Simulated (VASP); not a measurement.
# MgO: single point with PBE+D3(BJ)

The system is MgO, a slab with vacuum.

```xyz
2
Lattice="3.1300 0.0000 0.0000 -1.5650 2.7107 0.0000 0.0000 0.0000 28.0000" Properties=species:S:1:pos:R:3 pbc="T T T"
Mg    0.0000    1.8071   14.2145
O     1.5650    0.9036   13.7855
```

The cell was built by a generator and needn't be a form met in nature.

```yaml
Program: VASP 6.6.1
Task: single point
Functional: PBE
Dispersion: D3(BJ)
Potentials_or_basis: VASP PAW PBE potentials, release 64 (Mg, O)
Cutoff: 520 eV
k_mesh: 9 × 9 × 1
Occupations: gaussian, width 0.02 eV
Spin: no spin polarisation
```

* Largest force: 1.669 eV/Å
* Band gap on the k mesh: 2.14 eV, direct
* Dispersion energy per atom: -0.089 eV

Forces on the atoms (eV/Å):
```
Mg   0.000  0.000 -1.669
O    0.000  0.000  1.669
```

Levels at points of the mesh, in eV from the valence-band top:
```tsv
k point	band 2	band 3	band 4	band 5	band 6	band 7
(0.00, 0.00, 0.00)	-1.47	0.00	0.00	2.14	3.93	4.49
```

Wall time 64 s on 1 thread of Intel(R) Xeon(R) Platinum 8488C (Sapphire Rapids), on a shared host, peak memory 0.34 GiB.

PBE gaps usually lie below the measured ones, often by a third to a half.
